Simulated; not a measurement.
Elements on the sites of an ideal hcp lattice, at a guessed lattice constant:

```
Cu Pt
1.0
     2.71073   -4.69512    0.00000
     2.71073    4.69512    0.00000
     0.00000    0.00000    8.67433
Cu Pt
8 8
Direct
  0.33333 0.16667 0.12500
  0.83333 0.16667 0.12500
  0.33333 0.66667 0.12500
  0.83333 0.66667 0.12500
  0.66667 0.33333 0.37500
  0.16667 0.33333 0.37500
  0.66667 0.83333 0.37500
  0.16667 0.83333 0.37500
  0.33333 0.16667 0.62500
  0.83333 0.16667 0.62500
  0.33333 0.66667 0.62500
  0.83333 0.66667 0.62500
  0.66667 0.33333 0.87500
  0.16667 0.33333 0.87500
  0.66667 0.83333 0.87500
  0.16667 0.83333 0.87500
```

Cell and atoms were relaxed without symmetry on coarser meshes and computed once more. Computed with an electronic-structure code, DFT PBE, scalar-relativistic, plane waves, PAW.

Settings: cutoff 420 eV, Γ-centred mesh 7×7×4 on the computed 16-atom cell, Gaussian smearing of 0.10 eV; no spin polarisation.

The relaxation ran on 3×3×2 (shifted) and then 5×5×3 k points with a smearing of 0.1 eV, from sites shaken by 0.02 Å.

**Question.** What does the relaxation give?

**Answer.** A volume of 14.09 Å³/atom and no gap on the mesh. It lies 0.06 eV/atom below the elements' standard states (static lattices, no corrections for gases). The atoms leave their sites by 0.13 Å (root mean square) and 0.15 Å at most, and the cell stretches by up to 2.0 % at fixed volume.

```
CELL_PARAMETERS angstrom
2.70264 -4.68112 0.00000
2.70263 4.68111 -0.00001
-0.00002 -0.00001 8.90928
ATOMIC_POSITIONS crystal
Cu 0.33433 0.16704 0.13761
Cu 0.83433 0.16705 0.13761
Cu 0.33432 0.66704 0.13761
Cu 0.83433 0.66705 0.13761
Cu 0.66766 0.33372 0.36240
Cu 0.16766 0.33371 0.36240
Cu 0.66766 0.83372 0.36240
Cu 0.16766 0.83371 0.36240
Pt 0.33433 0.16705 0.60803
Pt 0.83433 0.16705 0.60803
Pt 0.33433 0.66705 0.60803
Pt 0.83433 0.66705 0.60803
Pt 0.66766 0.33371 0.89198
Pt 0.16766 0.33371 0.89198
Pt 0.66766 0.83371 0.89198
Pt 0.16766 0.83371 0.89198
```

The final mesh leaves forces up to 0.08 eV/Å and stresses up to 2.1 GPa: the relaxation ran on a coarser mesh, so the cell's shape, its bonds and its energy belong partly to that mesh.

Spin-orbit coupling is left out, which matters for the bands of heavy elements.

Cost: 2 runs of about 12 core-minutes in all (earlier runs that led there not counted), on Intel Xeon Processor @ 2.50GHz (Skylake/Cascade Lake) (shared hosts).